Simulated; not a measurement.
These are results of DFT PBE, scalar-relativistic, plane waves, PAW, and for the lanthanide a 4f-in-core norm-conserving potential, not measurements. All cells share a 660 eV cutoff and Γ-centred k meshes spaced at most about 0.3 Å⁻¹ (about 0.25 or finer for metals, 2π included). No spin polarisation in the final relaxations.

Temperature and zero-point effects are left out. All come from trial cells, and lower structures may exist.

Task: Which of these relaxed structures of PrOs2C is the lowest in energy?
1.

```cif
data_structure
_symmetry_space_group_name_H-M 'P6/mmm'
_symmetry_Int_Tables_number 191
_cell_length_a 4.1554
_cell_length_b 4.1554
_cell_length_c 4.9943
_cell_angle_alpha 90.000
_cell_angle_beta 90.000
_cell_angle_gamma 120.000
_cell_volume 74.68
loop_
_atom_site_label
_atom_site_type_symbol
_atom_site_symmetry_multiplicity
_atom_site_Wyckoff_symbol
_atom_site_fract_x
_atom_site_fract_y
_atom_site_fract_z
_atom_site_occupancy
Pr1 Pr 1 b 0.00000 0.00000 0.50000 1
Os1 Os 2 c 0.33333 0.66667 0.00000 1
C1 C 1 a 0.00000 0.00000 0.00000 1
```

2.

```cif
data_structure
_symmetry_space_group_name_H-M 'P6_3/mmc'
_symmetry_Int_Tables_number 194
_cell_length_a 3.9421
_cell_length_b 3.9421
_cell_length_c 11.0154
_cell_angle_alpha 90.000
_cell_angle_beta 90.000
_cell_angle_gamma 120.000
_cell_volume 148.25
loop_
_atom_site_label
_atom_site_type_symbol
_atom_site_symmetry_multiplicity
_atom_site_Wyckoff_symbol
_atom_site_fract_x
_atom_site_fract_y
_atom_site_fract_z
_atom_site_occupancy
Pr1 Pr 2 c 0.33333 0.66667 0.25000 1
Os1 Os 4 f 0.33333 0.66667 0.96277 1
C1 C 2 a 0.00000 0.00000 0.50000 1
```

Result: 1. It has space group P6/mmm (No. 191); the next, 2, with space group P6_3/mmc (No. 194), lies 208 meV/atom higher. Counting Os or Pr atoms around C (for each partner element, those within 1.25 times its shortest distance or 1.15 times the sum of covalent radii, where it is the nearest in units of that sum or under 1.3; a plus sign parts groups by distance over the sum of covalent radii), the lowest has C 2+6 and the next has C 6+6. Even the lowest lies +0.57 eV/atom against the elements.

Spin–orbit coupling, which can matter for Os, is left out. Cells relaxed within their symmetry can be saddle points. Some structure types and database cells were kept out of the candidates from the start, so a known form may be missing.

The lanthanide is trivalent by construction, without f bands, f moments or other valences. The reference runs of the other elements, and any phases without the lanthanide, used 420 eV, which shifts energies against them by under 10 meV/atom. The lanthanide's reference is the lowest of its hcp, dhcp and fcc cells.

Time and hardware: of two of the runs behind this (PBE cell relaxation; inputs of 4 to 8 atoms), the shorter needed 1.7 min of wall time and the longer 3.1 min, on one thread of Intel Xeon Platinum 8259CL (Skylake/Cascade Lake). Launch command: `dft run input.yaml --threads 1 --pin off --max-ram 2560MiB --backend cpu --events-out ev --progress --plain --runs-dir out`. The hosts were shared, and the program was a development build.
